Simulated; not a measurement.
The system is CuF2.

```
Cu F
1.0
     2.93669    0.00000    0.00000
    -1.46835    2.54325    0.00000
     0.00000    0.00000    4.73749
Cu F
1 2
Direct
  0.00000 0.00000 0.00000
  0.33333 0.66667 0.25200
  0.66667 0.33333 0.74800
```

The cell comes from a database or a generator and needn't be the stable form of this composition.

Base run:

```yaml
Program: an electronic-structure code
Functional: LDA
Potentials_or_basis: built-in PAW
Cutoff: 420 eV
Density_cutoff: 1680 eV
k_mesh: 10 × 10 × 6
Occupations: fermi-dirac, width 0.05 eV
Spin: no spin polarisation
Hubbard_terms: Cu d U = 6 eV
```

Its results: band gap on the k mesh none (metal or under the smearing width); pressure -8.0 GPa; largest force 1.152 eV/Å.

The run is repeated on the same cell with these changes: hubbard terms from Cu d U = 6 eV to none; hubbard projectors from ortho-atomic (the default) to none. What comes out?

Band gap on the k mesh none (metal or under the smearing width); pressure -9.5 GPa; largest force 1.469 eV/Å.

Caveats: an odd number of electrons without spin polarisation forces a metal; a magnetic or distorted state may lie lower; the run has no spin polarisation; the PAW data sets come from PBE, with cores solved anew for the run's functional, which leaves a small shift of forces and pressure; the density of states is complete only up to the lowest level of the last band computed; U without spin polarisation on a metal has little footing (some runs); semilocal functionals often make such compounds metallic where correlation or magnetic order opens a gap, which also shifts bond lengths (some runs).

Not every run made on this cell is shown here.

Cost: of two timed runs behind this (inputs of 3 atoms), the shorter took 3 s of wall time and the longer 4.7 s, on 2 threads of AMD EPYC 7R43 (Zen 3). Launch command: `dft run input.yaml --threads 2 --pin off --max-ram 5632MiB --backend cpu --events-out ev --progress --plain --runs-dir out`. The hosts were shared, and the program was a development build.
